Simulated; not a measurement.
**Cu started on a Ti site next to Cu started on a Ti site in rutile TiO2, 72 atoms, charge 0**

All numbers come from an electronic-structure code (PAW, plane waves, no spin–orbit coupling) at the single k point (¼, ¼, ¼) without its symmetry partners. The atoms were relaxed with PBEsol in a fixed cell; other functionals are single points on those atoms unless said otherwise. The valence top and gap of the host come from its small cell on a dense mesh, with the band extrema sought between the mesh points, lined up by the mean potential, PBEsol gap 1.87 eV, r²SCAN gap 2.24 eV.

Cell: a = 9.183 Å, b = 9.183 Å, c = 8.817 Å, α = 90.00°, β = 90.00°, γ = 90.00°.

Nearest atoms after relaxation, from the placed atom (for vacancies from the middle of the vacant sites): O at 1.91 Å, O at 1.91 Å, O at 1.93 Å, O at 1.93 Å, O at 2.00 Å, O at 2.00 Å, Ti at 2.93 Å, Cu at 2.95 Å.

Chemical potentials μ are those of reference phases of the elements at zero temperature by the same functional (the usual solids, diamond for C, grey Sn, and the molecules H2, N2, O2, F2, Cl2, Br2 and S8).

| functional | E(defect) − E(host) − Σ nμ + q·E_VBM (eV) | monopole (eV) | alignment (eV) | formation energy at E_F = VBM (eV) | moment (μB) | wall time, shared host |
| --- | --- | --- | --- | --- | --- | --- |
| PBEsol | 19.11 | 0.00 | 0.00 | 19.11 | 2.0 (absolute 3.6) | 8.2 s on NVIDIA GB200 (relaxation) |
| r²SCAN | 19.82 | 0.00 | 0.00 | 19.82 | 2.0 (absolute 4.2) | 5.6 s on NVIDIA GB200 |

r²SCAN one-electron levels near the gap (the ten most localised at most), from the host's valence top:

| level (eV) | spin | filling | atoms sharing it | element of the atom with most weight |
| --- | --- | --- | --- | --- |
| 0.05 | up | 0.00 | 12.3 | Cu |
| 0.55 | down | 0.00 | 6.4 | Cu |
| 0.65 | down | 0.00 | 6.0 | Cu |
| 0.81 | down | 0.00 | 5.5 | Cu |
| 1.05 | down | 0.00 | 5.9 | Cu |
| 2.39 | up | 0.00 | 14.6 | Ti |
| 2.39 | up | 0.00 | 19.1 | Ti |
| 2.40 | down | 0.00 | 19.4 | Ti |
| 2.40 | down | 0.00 | 19.5 | Ti |
| 2.46 | down | 0.00 | 20.9 | Ti |

The charge may sit partly in a band of the host, at the cell's one k point and not at the band edge; then the formation energy is too high and the charge correction doesn't apply as it stands.

PBEsol tends to spread a hole over several anions where a hybrid would trap it on one, and single points on PBEsol atoms lack that distortion.

All elements are taken at their own reference at once; growth conditions shift these energies, within the limits that competing phases set.

One k point and a cell of this size can leave errors of several tenths of an eV in such numbers.
